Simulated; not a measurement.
The elements of this relaxed trial crystal are hidden behind letters.

```
lattice vectors (Å)
   0.0000    2.7598    2.7598
   2.7598    0.0000    2.7598
   2.7598    2.7598    0.0000
fractional positions
X 0.7500 0.7500 0.7500
Z 0.0000 0.0000 0.0000
```

Computed with DFT PBE, scalar-relativistic, plane waves, PAW. Settings of the last relaxation (2-atom cell): 420 eV, 18×18×18 k points, Gaussian smearing of 0.10 eV, no spin polarisation.

```
Space group                                 : F-43m (No. 216)
Conventional cell                           : a = 5.520 Å
Volume per atom                             : 21.02 Å³
Density                                     : 5.67 g/cm³
Formation energy                            : +0.30 eV/atom
Gap on the 18×18×18 mesh of the 2-atom cell : 0 eV (a metal)
```

Energies are uncorrected and count from the elements' standard states at the same level.

Q: X is a p-block element of period 5 and Z is a p-block element of period 2. Which elements are they?

A: X = Te, Z = O, so the formula is TeO, here in the zinc blende type. Density times volume gives a mean mass of 5.67 × 21.02/1.6605 = 71.8 u per atom, and this set has 71.8 u. Among the elements that the hints allow, noble gases aside, only these give it. Te is surrounded by 4 O at 2.39 Å; O has 4 Te at 2.39 Å.

These runs have no spin–orbit coupling, which can matter for Te. A structure relaxed within its symmetry needn't be a true minimum. Another cell of TeO relaxed alike, in Pmma, lies 0.65 eV/atom lower, so this cell isn't the stable form at this level.

Wall times, where recorded: PBE single point (2 atoms), 1.5 s; PBE cell relaxation (3 runs, 2 to 4 atoms), 7.2 s to 4.9 min each. They ran on one thread of Intel Xeon at 2.7 GHz. Launch command: `dft run input.yaml --threads 1 --pin off --max-ram 2560MiB --backend cpu --events-out ev --progress --plain --runs-dir out`. Each time covers all that its run computed. The hosts were shared, so the times are rough. The program was a development build.
